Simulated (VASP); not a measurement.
Input and output of a VASP r²SCAN single-point calculation on Mg2Sn (strained antifluorite)

INCAR

```
NSW = 0
LCHARG = .FALSE.
NELM = 120
SIGMA = 0.02
LASPH = .TRUE.
ISIF = 2
PREC = Accurate
IBRION = -1
NBANDS = 16
ISMEAR = -1
LREAL = .FALSE.
EDIFF = 1E-7
ALGO = Normal
LWAVE = .FALSE.
METAGGA = R2SCAN
ENCUT = 520
```

KPOINTS

```
KPOINTS created by Atomic Simulation Environment
0
Gamma
6 6 6
0 0 0
```

KPOINTS_OPT

```
special points
7
Reciprocal
0.0000000000 0.0000000000 0.0000000000 1
0.5000000000 0.0000000000 0.5000000000 1
0.6250000000 0.2500000000 0.6250000000 1
0.3750000000 0.3750000000 0.7500000000 1
0.5000000000 0.5000000000 0.5000000000 1
0.5000000000 0.2500000000 0.7500000000 1
0.5000000000 0.5000000000 0.0000000000 1
```

POSCAR

```
Sn Mg
 1.0000000000000000
     0.0000000000000000    3.3799352820999999    3.2447378707999999
     3.3799352820999999    0.0000000000000000    3.2447378707999999
     3.3799352820999999    3.3799352820999999    0.0000000000000000
 Sn  Mg
   1   2
Cartesian
  0.0000000000000000  0.0000000000000000  0.0000000000000000
  1.6899676410499997  1.6899676410499997  1.6223689353999999
  5.0699029231499990  5.0699029231499990  4.8671068061999998
```

VASP ran with the recommended PBE PAW datasets (18 valence electrons in the cell).

Command

```
mpirun -np 1 vasp_std
```

OSZICAR

```
N       E                     dE             d eps       ncg     rms          rms(c)
DAV:   1     0.690670026755E+02    0.69067E+02   -0.85977E+03   968   0.123E+03
DAV:   2    -0.279452651392E+02   -0.97012E+02   -0.94498E+02  1024   0.312E+02
DAV:   3    -0.359920927183E+02   -0.80468E+01   -0.80187E+01  1224   0.785E+01
DAV:   4    -0.362033753371E+02   -0.21128E+00   -0.21125E+00  1208   0.138E+01
DAV:   5    -0.362120908978E+02   -0.87156E-02   -0.87155E-02  1448   0.250E+00    0.470E+00
DAV:   6    -0.337666045049E+02    0.24455E+01   -0.78157E-01  1048   0.104E+01    0.218E+00
DAV:   7    -0.337692005761E+02   -0.25961E-02   -0.20236E-01  1224   0.227E+00    0.766E-01
DAV:   8    -0.337753955801E+02   -0.61950E-02   -0.15986E-02  1216   0.139E+00    0.295E-01
DAV:   9    -0.337766939349E+02   -0.12984E-02   -0.41930E-03  1248   0.940E-01    0.106E-01
DAV:  10    -0.337765533627E+02    0.14057E-03   -0.32207E-04  1208   0.241E-01    0.393E-02
DAV:  11    -0.337765574085E+02   -0.40458E-05   -0.61033E-05  1528   0.104E-01    0.357E-02
DAV:  12    -0.337765537655E+02    0.36430E-05   -0.55090E-06  1296   0.291E-02    0.199E-03
DAV:  13    -0.337765537823E+02   -0.16851E-07   -0.10896E-07  1136   0.257E-03
   1 F= -.33776554E+02 E0= -.33776529E+02  d E =-.500754E-04
       N       E                     dE             ncg
DAV:   1     0.457726036701E+03   -0.38379E+04      224
DAV:   2    -0.205096380337E+03   -0.66282E+03      240
DAV:   3    -0.254034750949E+03   -0.48938E+02      288
DAV:   4    -0.255395564783E+03   -0.13608E+01      312
DAV:   5    -0.255454102591E+03   -0.58538E-01      328
DAV:   6    -0.255455706868E+03   -0.16043E-02      328
DAV:   7    -0.255455723540E+03   -0.16672E-04      336
DAV:   8    -0.255455723773E+03   -0.23326E-06      320
DAV:   9    -0.255455723776E+03   -0.33097E-08      256
```

From OUTCAR

```
k-points           NKPTS =     30   k-points in BZ     NKDIM =     30   number of bands    NBANDS=     16

   NELECT =      18.0000    total number of electrons

   dimension x,y,z NGX =    36 NGY =   36 NGZ =   36
   dimension x,y,z NGXF=    72 NGYF=   72 NGZF=   72

  energy-cutoff  :      520.00
  volume of cell :       74.14
      direct lattice vectors                 reciprocal lattice vectors
     0.000000000  3.379935282  3.244737871    -0.147931827  0.147931827  0.154095653
     3.379935282  0.000000000  3.244737871     0.147931827 -0.147931827  0.154095653
     3.379935282  3.379935282  0.000000000     0.147931827  0.147931827 -0.154095653

 k-points in reciprocal lattice and weights: KPOINTS created by Atomic Simulation Env
   0.00000000  0.00000000  0.00000000       0.005
   0.16666667  0.00000000  0.00000000       0.037
   0.33333333  0.00000000  0.00000000       0.037
   0.50000000  0.00000000  0.00000000       0.019
   0.16666667  0.16666667  0.00000000       0.009
   0.33333333  0.16666667  0.00000000       0.037
   0.50000000  0.16666667  0.00000000       0.037
  -0.33333333  0.16666667  0.00000000       0.037
   ...

 E-fermi :   4.5341

 k-point     1 :       0.0000    0.0000    0.0000
  band No.  band energies     occupation
      1     -16.9882      2.00000
      2     -16.9805      2.00000
      3     -16.9805      2.00000
      4     -16.9353      2.00000
      5     -16.9270      2.00000
      6      -5.1981      2.00000
      7       4.4307      1.98873
      8       4.4307      1.98873
      9       4.6063      0.05269
     10       6.7256      0.00000
     11       6.7936      0.00000
     12       7.0432      0.00000
     13       7.0432      0.00000
     14       9.7031      0.00000
     15      10.0763      0.00000
     16      10.5453      0.00000

 k-point     2 :       0.1667    0.0000    0.0000
  band No.  band energies     occupation
      1     -16.9875      2.00000
      2     -16.9797      2.00000
      3     -16.9792      2.00000
      4     -16.9350      2.00000
      5     -16.9270      2.00000
      6      -4.9522      2.00000
      7       2.6118      2.00000
      8       4.0865      2.00000
      9       4.2539      2.00000
     10       6.4133      0.00000
     11       7.3880      0.00000
     12       7.4485      0.00000
     13       8.6633      0.00000
     14       9.2093      0.00000
     15       9.4190      0.00000
     16      10.3632      0.00000

 k-point     3 :       0.3333    0.0000    0.0000
  band No.  band energies     occupation
      1     -16.9864      2.00000
      2     -16.9780      2.00000
      3     -16.9768      2.00000
      4     -16.9341      2.00000
      5     -16.9269      2.00000
      6      -4.2982      2.00000
      7       0.4276      2.00000
      8       3.6246      2.00000
      9       3.8690      2.00000
     10       5.8957      0.00000
     11       7.1559      0.00000
     12       7.4233      0.00000
     13       9.4473      0.00000
     14      10.1094      0.00000
     15      10.3799      0.00000
     16      11.1699      0.00000

 k-point     4 :       0.5000    0.0000    0.0000
  band No.  band energies     occupation
      1     -16.9859      2.00000
      2     -16.9772      2.00000
      3     -16.9757      2.00000
      4     -16.9336      2.00000
      5     -16.9268      2.00000
      6      -3.7884      2.00000
      7      -0.6170      2.00000
      8       3.4485      2.00000
      9       3.7278      2.00000
     10       5.7088      0.00000
     11       6.8890      0.00000
     12       7.1996      0.00000
     13       9.1195      0.00000
     14      11.8816      0.00000
     15      12.3977      0.00000
     16      12.9411      0.00000

 k-point     5 :       0.1667    0.1667    0.0000
  band No.  band energies     occupation
      1     -16.9894      2.00000
      2     -16.9779      2.00000
      3     -16.9779      2.00000
      4     -16.9340      2.00000
      5     -16.9280      2.00000
      6      -4.8537      2.00000
      7       3.0262      2.00000
      8       3.4770      2.00000
      9       3.4770      2.00000
     10       5.8588      0.00000
     11       7.4601      0.00000
     12       8.4484      0.00000
     13       8.4484      0.00000
     14       9.3113      0.00000
     15      10.4374      0.00000
     16      11.3021      0.00000

 k-point     6 :       0.3333    0.1667    0.0000
  band No.  band energies     occupation
      1     -16.9894      2.00000
      2     -16.9758      2.00000
      3     -16.9754      2.00000
      4     -16.9329      2.00000
      5     -16.9284      2.00000
      6      -4.3137      2.00000
      7       1.1423      2.00000
      8       3.0047      2.00000
      9       3.0143      2.00000
     10       5.8982      0.00000
     11       7.1541      0.00000
     12       8.2597      0.00000
     13       8.5512      0.00000
     14      11.1054      0.00000
     15      11.2833      0.00000
     16      11.7131      0.00000

 k-point     7 :       0.5000    0.1667    0.0000
  band No.  band energies     occupation
      1     -16.9876      2.00000
      2     -16.9755      2.00000
      3     -16.9742      2.00000
      4     -16.9328      2.00000
      5     -16.9279      2.00000
      6      -3.6743      2.00000
      7      -0.2744      2.00000
      8       2.4335      2.00000
      9       2.9605      2.00000
     10       5.7564      0.00000
     11       7.8510      0.00000
     12       7.9230      0.00000
     13       8.9916      0.00000
     14      10.9166      0.00000
     15      12.2815      0.00000
     16      12.9504      0.00000

 k-point     8 :      -0.3333    0.1667    0.0000
  band No.  band energies     occupation
      1     -16.9857      2.00000
      2     -16.9773      2.00000
      3     -16.9753      2.00000
      4     -16.9340      2.00000
      5     -16.9270      2.00000
      6      -3.8924      2.00000
      7       0.1268      2.00000
      8       2.1973      2.00000
      9       3.3560      2.00000
     10       6.0668      0.00000
     11       7.7072      0.00000
     12       7.7943      0.00000
     13       9.8165      0.00000
     14      10.0729      0.00000
     15      11.3611      0.00000
     16      11.8827      0.00000

 k-point     9 :      -0.1667    0.1667    0.0000
  band No.  band energies     occupation
      1     -16.9856      2.00000
      2     -16.9794      2.00000
      3     -16.9778      2.00000
      4     -16.9350      2.00000
      5     -16.9265      2.00000
      6      -4.5769      2.00000
      7       1.6744      2.00000
      8       2.7008      2.00000
      9       3.9827      2.00000
     10       6.7196      0.00000
     11       7.6960      0.00000
     12       7.8957      0.00000
     13       8.3529      0.00000
     14       8.4122      0.00000
     15      11.3634      0.00000
     16      11.9527      0.00000

 k-point    10 :       0.3333    0.3333    0.0000
  band No.  band energies     occupation
      1     -16.9918      2.00000
      2     -16.9727      2.00000
      3     -16.9727      2.00000
      4     -16.9313      2.00000
      5     -16.9299      2.00000
      6      -3.9216      2.00000
      7       1.0175      2.00000
      8       2.4395      2.00000
      9       2.4395      2.00000
     10       4.8240      0.00000
     11       5.4816      0.00000
     12      10.5881      0.00000
     13      10.5881      0.00000
     14      11.4757      0.00000
     15      12.0513      0.00000
     16      13.9490      0.00000

 k-point    11 :       0.5000    0.3333    0.0000
  band No.  band energies     occupation
      1     -16.9911      2.00000
      2     -16.9719      2.00000
      3     -16.9714      2.00000
      4     -16.9310      2.00000
      5     -16.9299      2.00000
      6      -3.3657      2.00000
      7       0.2158      2.00000
      8       1.4324      2.00000
      9       2.3135      2.00000
     10       4.9072      0.00000
     11       6.1358      0.00000
     12      10.1796      0.00000
     13      10.4550      0.00000
     14      12.3379      0.00000
     15      12.9499      0.00000
     16      14.2226      0.00000

 k-point    12 :      -0.3333    0.3333    0.0000
  band No.  band energies     occupation
      1     -16.9880      2.00000
      2     -16.9743      2.00000
      3     -16.9726      2.00000
      4     -16.9324      2.00000
      5     -16.9285      2.00000
      6      -3.3568      2.00000
      7       0.4093      2.00000
      8       0.6136      2.00000
      9       2.6715      2.00000
     10       5.2605      0.00000
     11       8.5640      0.00000
     12       9.6622      0.00000
     13       9.8437      0.00000
     14      10.0072      0.00000
     15      10.3157      0.00000
     16      14.2523      0.00000

 ...

  Total        0.4833093      0.4833093      1.5766999      0.0000000      0.0000000      0.0000000
  in kB       10.4450222     10.4450222     34.0747937      0.0000000      0.0000000      0.0000000
  external PRESSURE =      18.3216127 kB  Pullay stress =       0.0000000 kB

 POSITION                                       TOTAL-FORCE (eV/Angst)
 -----------------------------------------------------------------------------------
      0.00000      0.00000      0.00000         0.000000      0.000000     -0.000000
      1.68997      1.68997      1.62237        -0.000000     -0.000000     -0.000000
      5.06990      5.06990      4.86711         0.000000      0.000000      0.000000
 -----------------------------------------------------------------------------------
    total drift:                               -0.000000      0.000000      0.000000

  FREE ENERGIE OF THE ION-ELECTRON SYSTEM (eV)
  ---------------------------------------------------
  free  energy   TOTEN  =       -33.7765537823 eV

  energy  without entropy=      -33.7765037069  energy(sigma->0) =      -33.77652874
```

| Item | Value |
| --- | --- |
| gap between bands v and c | -0.16 eV (bands overlap: a metal) |
| least direct gap | 1.98 eV |
| pressure | 1.8 GPa |

Band v is the last that the valence electrons fill when counted band by band, and c is the next.

The run took about 99 s on one core of a shared host (Intel Xeon Platinum 8488C) and held 0.23 GiB at most.
